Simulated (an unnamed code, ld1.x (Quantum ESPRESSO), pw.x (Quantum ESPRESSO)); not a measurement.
From atom to crystal: PAW potential for magnesium (Mg)

Mg (Z = 12), PAW, made with ld1.x (Quantum ESPRESSO) 7.5 (PBE, scalar-relativistic). Core [Ne], reference 3s2 3p0. Waves: 3s (bound): rcut 1.90, rcutus 2.35 bohr; 3s channel at 4.4 Ry: rcut 1.90, rcutus 2.35 bohr; 3p (bound, empty): rcut 3.20, rcutus 3.55 bohr; 3p channel at 1.4 Ry: rcut 3.20, rcutus 3.55 bohr; 3d channel at -0.1 Ry: rcut 2.45, rcutus 2.65 bohr. Local part: all-electron potential smoothed inside 3.15 bohr (lloc = -1). Core correction: Bessel-smoothed model core, default radius (core density twice the valence density). Augmentation charge: PSQ, inside the norm-conserving radii.

Atomic tests: cutoffs needed: 6 Ry and 6 Ry (the cutoffs (Ry, on a coarse ladder) from which the occupation-weighted sum of valence levels, in a spherical-Bessel basis at the reference potential, stays within 10 and 1 mRy of its value at 400 Ry); ghost test: no extra level below or beside the all-electron valence levels (s, p, d, f tested) (spherical-Bessel basis up to 400 Ry, 20 bohr box); largest excitation error: -14 meV (all-electron minus pseudo) for 3s0 3p1, out of 5 test configurations.

Crystal test: bcc Mg in pw.x 7.5, no spin, 13³ k-points, Fermi–Dirac smearing 0.01 Ry, cutoffs 40/320 Ry. The lattice is a test structure that the element need not adopt, and mesh and smearing are coarse.

pw.x input:

```
&control
  calculation='scf', prefix='x', pseudo_dir='./', outdir='./tmp', tstress=.true., disk_io='none'
/
&system
  ibrav=0, nat=1, ntyp=1, ecutwfc=40, ecutrho=320, nbnd=8,
  occupations='smearing', smearing='fd', degauss=0.01
/
&electrons
  conv_thr=1e-09, mixing_beta=0.4, electron_maxstep=70
/
ATOMIC_SPECIES
Mg 1.0 Mg.UPF
CELL_PARAMETERS angstrom
  -1.78814222 1.78814222 1.78814222
  1.78814222 -1.78814222 1.78814222
  1.78814222 1.78814222 -1.78814222
ATOMIC_POSITIONS crystal
Mg 0.0000 0.0000 0.0000
K_POINTS automatic
13 13 13 0 0 0
```

```bash
pw.x < Mg.scf.in > Mg.scf.out
```

Task: How does the run end?

Result: It converges; the pressure is 0.20 GPa against 0.19 GPa from all-electron LAPW. The largest radius (3.55 bohr) exceeds half the bond length (2.93 bohr), so the spheres overlap, which is one possible source of error among others. The log shows:

```
     scf convergence threshold =      1.0E-09
     Exchange-correlation= SLA  PW   PBX  PBC
     number of k points=    84  Fermi-Dirac smearing, width (Ry)=  0.0100
     iteration #  1     ecut=    40.00 Ry     beta= 0.40
     total energy              =     -33.61611285 Ry
     estimated scf accuracy    <       0.00274331 Ry
     iteration #  2     ecut=    40.00 Ry     beta= 0.40
     total energy              =     -33.61685281 Ry
     estimated scf accuracy    <       0.00098009 Ry
     iteration #  3     ecut=    40.00 Ry     beta= 0.40
     total energy              =     -33.61688553 Ry
     estimated scf accuracy    <       0.00000033 Ry
     iteration #  4     ecut=    40.00 Ry     beta= 0.40
     total energy              =     -33.61689146 Ry
     estimated scf accuracy    <       0.00000045 Ry
     iteration #  5     ecut=    40.00 Ry     beta= 0.40
     total energy              =     -33.61689155 Ry
     estimated scf accuracy    <       0.00000005 Ry
     iteration #  6     ecut=    40.00 Ry     beta= 0.40
     total energy              =     -33.61689149 Ry
     estimated scf accuracy    <       0.00000018 Ry
     iteration #  7     ecut=    40.00 Ry     beta= 0.40
     total energy              =     -33.61689150 Ry
     estimated scf accuracy    <          2.2E-09 Ry
     iteration #  8     ecut=    40.00 Ry     beta= 0.40
     the Fermi energy is     3.6410 ev
!    total energy              =     -33.61689150 Ry
     estimated scf accuracy    <          3.1E-10 Ry
     smearing contrib. (-TS)   =      -0.00215364 Ry
     The total energy is F=E-TS. E is the sum of the following terms:
     one-electron contribution =       1.43712789 Ry
     hartree contribution      =       0.00141505 Ry
     xc contribution           =      -4.54627802 Ry
     ewald contribution        =      -2.15396671 Ry
     one-center paw contrib.   =     -28.35303606 Ry
     convergence has been achieved in   8 iterations
          total   stress  (Ry/bohr**3)                   (kbar)     P=        2.04
     Message from routine punch:
     Nothing written, as per user request (disk_io='none')
```

Time and hardware: one of the runs behind this took 1 s on one thread of Arm Neoverse V2. The machine was shared, so the time is rough.
